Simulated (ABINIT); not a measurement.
AgAu:

```
CELL_PARAMETERS angstrom
2.91800 0.00000 0.00000
0.00000 2.91800 0.00000
0.00000 0.00000 4.18952
ATOMIC_POSITIONS crystal
Ag 0.00000 0.00000 0.00000
Au 0.50000 0.50000 0.50000
```

The cell was built by a generator and needn't be a form met in nature.

| Item | Value |
| --- | --- |
| Program | ABINIT 10.8.3 (patched build) |
| Task | relaxation of cell and atoms |
| Functional | PBE |
| Dispersion | D3(BJ) |
| Potentials or basis | JTH PAW PBE v2.0 |
| Cutoff | 544 eV |
| k mesh | 9 × 9 × 6 |
| Occupations | fermi-dirac, width 0.05 eV |
| Spin | no spin polarisation |

At the start: pressure -5.3 GPa; volume 17.84 Å³/atom.

Question: Where does the relaxation end?

Answer: Over 6 steps the energy falls by 13.7 meV/atom and the volume is 17.07 Å³/atom (-4.3 %); space group P4/mmm (No. 123, to 0.05 Å).

The path:
```tsv
step	energy change (eV)	largest force (eV/Å)	pressure (GPa)	volume (Å³)
1	0.0000	0.0000	-5.32	35.67
2	-0.0161	0.0000	-3.52	35.10
3	-0.0271	0.0000	0.40	34.03
4	-0.0273	0.0000	0.00	34.13
5	-0.0274	0.0000	-0.06	34.15
6	-0.0274	0.0000	-0.03	34.14
```

Final structure:
```yaml
crystal:
  lattice:
    - [2.86662, 0.00000, 0.00000]
    - [0.00000, 2.86662, 0.00000]
    - [0.00000, 0.00000, 4.15472]
  atoms:
    - { symbol: Ag, position: [0.00000, 0.00000, 0.00000] }
    - { symbol: Au, position: [0.50000, 0.50000, 0.50000] }
```

Caveat: pairwise dispersion overbinds metals, which lowers pressure and volume.

Timing: the PBE+D3(BJ) cell relaxation behind this (2 atoms in its input) took 2.5 min on one thread of Arm Neoverse V2. The command was `abinit run.abi > log 2>&1`. The host was shared with other jobs.
